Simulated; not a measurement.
All numbers below come from an electronic-structure code, DFT PBE, scalar-relativistic, plane waves, PAW. Cutoff 420 eV, Γ-centred meshes of about 0.25 Å⁻¹ or finer for metals and 0.3 Å⁻¹ for insulators (2π included), Gaussian smearing. No spin polarisation.

This relaxed Be3Se2S cell comes from a structure search over trial cells.

```cif
data_structure
_symmetry_space_group_name_H-M 'Imm2'
_symmetry_Int_Tables_number 44
_cell_length_a 3.5907
_cell_length_b 10.7707
_cell_length_c 5.0737
_cell_angle_alpha 90.000
_cell_angle_beta 90.000
_cell_angle_gamma 90.000
_cell_volume 196.22
loop_
_atom_site_label
_atom_site_type_symbol
_atom_site_symmetry_multiplicity
_atom_site_Wyckoff_symbol
_atom_site_fract_x
_atom_site_fract_y
_atom_site_fract_z
_atom_site_occupancy
Be1 Be 4 d 0.00000 0.15990 0.24117 1
Be2 Be 2 b 0.50000 0.00000 0.76729 1
Se1 Se 4 d 0.00000 0.33455 0.00024 1
S1 S 2 a 0.00000 0.00000 0.99988 1
```

Question: Does it survive phonon and random-displacement tests?

Answer: As far as tested, yes. The phonons at Γ show no imaginary mode. After random moves of the atoms it relaxes back. Other q points weren't tested. The optical modes at Γ run from 132 to 558 cm⁻¹ without the long-range field that lifts LO modes in polar insulators. Be on a site of symmetry m has 1 S at 2.11 Å and 3 Se at 2.23–2.24 Å; Be on a site of symmetry mm2 has 2 S at 2.15 Å and 2 Se at 2.24 Å; Se has 4 Be at 2.23–2.24 Å; around S lie 4 Be at 2.11–2.15 Å.

Wall-clock times, where recorded: PBE cell relaxation (6 atoms), 53 s on one thread; PBE phonon run, 6.5 min on 3 threads. They ran on Intel Xeon 6975P-C (Granite Rapids). Launch command of the longer: `dft run input.yaml --threads 3 --pin off --max-ram 7680MiB --backend cpu --events-out ev --progress --plain --runs-dir out`. This isn't a like-for-like benchmark. The hosts were shared with other jobs. The program was a development build.
